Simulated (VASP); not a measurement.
Write the native input for VASP 6.6.1 that does the following.

- Task: single point
- Functional: RPBE
- Potentials or basis: VASP PAW PBE potentials, release 64 (H)
- Cutoff: 450 eV
- k mesh: 1 × 1 × 1
- Occupations: gaussian, width 0.005 eV
- Spin: collinear spin, ferromagnetic start
- Starting moments: [1.0] μB
- Further INCAR settings: ALGO = Normal; EDIFF = 1e-07; NBANDS = 10; ISYM = 0; AMIX = 0.2; BMIX = 0.0001

The structure of H lies in POSCAR:

```
H
1.0
   14.0000000000      0.0000000000      0.0000000000
    0.0000000000     14.5000000000      0.0000000000
    0.0000000000      0.0000000000     15.0000000000
H
1
Direct
    0.5000000000      0.5000000000      0.5000000000
```

These files were run (other wordings do the same):

INCAR

```
SYSTEM = H
PREC     = Accurate       ! precision mode
ENCUT    = 450            ! plane-wave cutoff, eV
EDIFF    = 1E-7           ! SCF threshold, eV
ISMEAR   = 0              ! smearing method
SIGMA    = 0.005          ! smearing width, eV
LREAL    = .FALSE.        ! projectors in reciprocal space
LASPH    = .TRUE.         ! aspherical terms in the spheres
NELM     = 200            ! most SCF steps
ALGO     = Normal         ! electronic algorithm
ISIF     = 2              ! what is computed and relaxed
LWAVE    = .FALSE.        ! write WAVECAR
LCHARG   = .FALSE.        ! write CHGCAR
ISPIN    = 2              ! spin polarisation
MAGMOM   = 1              ! initial moments
LORBIT   = 11             ! projections on sites
GGA      = RP             ! functional
NBANDS   = 10             ! bands
AMIX     = 0.2          
BMIX     = 1E-4         
AMIX_MAG = 0.8          
BMIX_MAG = 1E-4         
ISYM     = 0
```

KPOINTS

```
regular mesh
0
G
  1 1 1
  0 0 0
```

Potentials or basis: VASP PAW PBE potentials, release 64 (H).

Run with:

```sh
$ cat potpaw_PBE.64/H/POTCAR > POTCAR
$ mpirun -np 2 vasp_gam > vasp.out
```

It gave:

* Gap between the frontier levels: 7.49 eV
* Net moment: 1.00 μB per cell
* Site moments: H +0.38 μB
* Valence electrons inside the program's atomic spheres: H 0.38

Wall time 100 s on 2 MPI ranks on AMD EPYC 9R45 (Zen 5) (shared host), peak memory 1.3 GiB a rank.
